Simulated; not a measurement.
Computed with DFT PBE, scalar-relativistic, plane waves, PAW. Settings: cutoff 420 eV, Γ-centred meshes spaced at most about 0.3 Å⁻¹, and about 0.25 Å⁻¹ or finer for metals (2π included), Gaussian smearing. No spin polarisation in the final relaxations.

These are static total energies at zero pressure. All come from trial cells, and lower structures may exist.

Question: These unrelaxed guesses for LaYN2 are each relaxed within their symmetry. Order them by the energy at which they end, lowest first.
A.

Space group P4/mmm (No. 123). a = 4.554 Å, b = 4.554 Å, c = 3.220 Å, α = 90.00°, β = 90.00°, γ = 90.00°
| atom | site | symmetry | x | y | z |
| --- | --- | --- | --- | --- | --- |
| La | 1a | 4/mmm | 0.0000 | 0.0000 | 0.0000 |
| Y | 1c | 4/mmm | 0.5000 | 0.5000 | 0.0000 |
| N | 2e | mmm. | 0.0000 | 0.5000 | 0.5000 |

B.

Space group Pmmm (No. 47). a = 3.016 Å, b = 3.598 Å, c = 5.870 Å, α = 90.00°, β = 90.00°, γ = 90.00°
```json
{"atom": "La", "site": "1g", "symmetry": "mmm", "x": "0.0000", "y": "0.5000", "z": "0.5000"}
{"atom": "Y", "site": "1a", "symmetry": "mmm", "x": "0.0000", "y": "0.0000", "z": "0.0000"}
{"atom": "N", "site": "2s", "symmetry": "mm2", "x": "0.5000", "y": "0.0000", "z": "0.2470"}
```

C.

Space group P-3m1 (No. 164). a = 3.528 Å, b = 3.528 Å, c = 6.130 Å, α = 90.00°, β = 90.00°, γ = 120.00°
```tsv
atom	site	symmetry	x	y	z
La	1b	-3m.	0.0000	0.0000	0.5000
Y	1a	-3m.	0.0000	0.0000	0.0000
N	2d	3m.	0.3333	0.6667	0.7702
```

D.

Space group Pmmm (No. 47). a = 3.016 Å, b = 3.598 Å, c = 5.870 Å, α = 90.00°, β = 90.00°, γ = 90.00°
| atom | site | symmetry | x | y | z |
| --- | --- | --- | --- | --- | --- |
| La | 1a | mmm | 0.0000 | 0.0000 | 0.0000 |
| Y | 1g | mmm | 0.0000 | 0.5000 | 0.5000 |
| N | 2s | mm2 | 0.5000 | 0.0000 | 0.2470 |

Answer: C (ends in P-3m1, 0 meV/atom), B (ends in Pmmm, 0.36 eV/atom), A (ends in P4/mmm, 0.47 eV/atom), D (ends in Pmmm, 0.55 eV/atom).

Cells relaxed within their symmetry can be saddle points. Some types were kept out of the candidates beforehand, so the set may lack a known form.

Timing: 4 of the runs behind this (PBE cell relaxation; inputs of 4 atoms) took 12 to 56 s of wall time each, on one thread of AMD EPYC 9R45 (Zen 5). Launch command: `dft run input.yaml --threads 1 --pin off --max-ram 2560MiB --backend cpu --events-out ev --progress --plain --runs-dir out`. The hosts were shared, so the times are rough. The program was a development build.
